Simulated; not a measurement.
Computed with DFT PBE, scalar-relativistic, plane waves, PAW. Settings: cutoff 420 eV, Γ-centred meshes spaced at most about 0.3 Å⁻¹, and about 0.25 Å⁻¹ or finer for metals (2π included), Gaussian smearing. No spin polarisation in the final relaxations.

These are static total energies at zero pressure. All come from trial cells, and lower structures may exist.

Question: These unrelaxed guesses for Al₃Cu₂ are each relaxed within their symmetry. Order them by the energy at which they end, lowest first.
A.

```cif
data_structure
_symmetry_space_group_name_H-M 'P-3m1'
_symmetry_Int_Tables_number 164
_cell_length_a 3.9791
_cell_length_b 3.9791
_cell_length_c 4.9198
_cell_angle_alpha 90.000
_cell_angle_beta 90.000
_cell_angle_gamma 120.000
_cell_volume 67.46
loop_
_atom_site_label
_atom_site_type_symbol
_atom_site_symmetry_multiplicity
_atom_site_Wyckoff_symbol
_atom_site_fract_x
_atom_site_fract_y
_atom_site_fract_z
_atom_site_occupancy
Al1 Al 1 a 0.00000 0.00000 0.00000 1
Al2 Al 2 d 0.33333 0.66667 0.64394 1
Cu1 Cu 2 d 0.33333 0.66667 0.16642 1
```

B.

```cif
data_structure
_symmetry_space_group_name_H-M 'P4/mmm'
_symmetry_Int_Tables_number 123
_cell_length_a 3.9738
_cell_length_b 3.9738
_cell_length_c 5.6108
_cell_angle_alpha 90.000
_cell_angle_beta 90.000
_cell_angle_gamma 90.000
_cell_volume 88.60
loop_
_atom_site_label
_atom_site_type_symbol
_atom_site_symmetry_multiplicity
_atom_site_Wyckoff_symbol
_atom_site_fract_x
_atom_site_fract_y
_atom_site_fract_z
_atom_site_occupancy
Al1 Al 2 h 0.50000 0.50000 0.79551 1
Al2 Al 1 d 0.50000 0.50000 0.50000 1
Cu1 Cu 2 f 0.00000 0.50000 0.00000 1
```

C.

```cif
data_structure
_symmetry_space_group_name_H-M 'P321'
_symmetry_Int_Tables_number 150
_cell_length_a 3.6537
_cell_length_b 3.6537
_cell_length_c 5.7184
_cell_angle_alpha 90.000
_cell_angle_beta 90.000
_cell_angle_gamma 120.000
_cell_volume 66.11
loop_
_atom_site_label
_atom_site_type_symbol
_atom_site_symmetry_multiplicity
_atom_site_Wyckoff_symbol
_atom_site_fract_x
_atom_site_fract_y
_atom_site_fract_z
_atom_site_occupancy
Al1 Al 3 e 0.25000 0.25000 0.00000 1
Cu1 Cu 2 d 0.33333 0.66667 0.25000 1
```

D.

```cif
data_structure
_symmetry_space_group_name_H-M 'Cmmm'
_symmetry_Int_Tables_number 65
_cell_length_a 4.4094
_cell_length_b 4.8969
_cell_length_c 6.4946
_cell_angle_alpha 90.000
_cell_angle_beta 90.000
_cell_angle_gamma 90.000
_cell_volume 140.24
loop_
_atom_site_label
_atom_site_type_symbol
_atom_site_symmetry_multiplicity
_atom_site_Wyckoff_symbol
_atom_site_fract_x
_atom_site_fract_y
_atom_site_fract_z
_atom_site_occupancy
Al1 Al 4 k 0.00000 0.00000 0.32151 1
Al2 Al 2 b 0.50000 0.00000 0.00000 1
Cu1 Cu 2 a 0.00000 0.00000 0.00000 1
Cu2 Cu 2 c 0.50000 0.00000 0.50000 1
```

Answer: A (ends in P-3m1, 0 meV/atom), C (ends in P-62m, 140 meV/atom), D (ends in P4/mmm, 289 meV/atom), B (ends in P4/mmm, 0.50 eV/atom).

Cells relaxed within their symmetry can be saddle points. Some structure types and database cells were kept out of the candidates from the start, so a known form may be missing.

Time and hardware: 4 of the runs behind this (PBE cell relaxation; inputs of 5 atoms) needed 42 s to 1.7 min of wall time each, on one thread of Arm Neoverse V2. Launch command: `dft run input.yaml --threads 1 --pin off --max-ram 2560MiB --backend cpu --events-out ev --progress --plain --runs-dir out`. The hosts were shared, and the program was a development build.
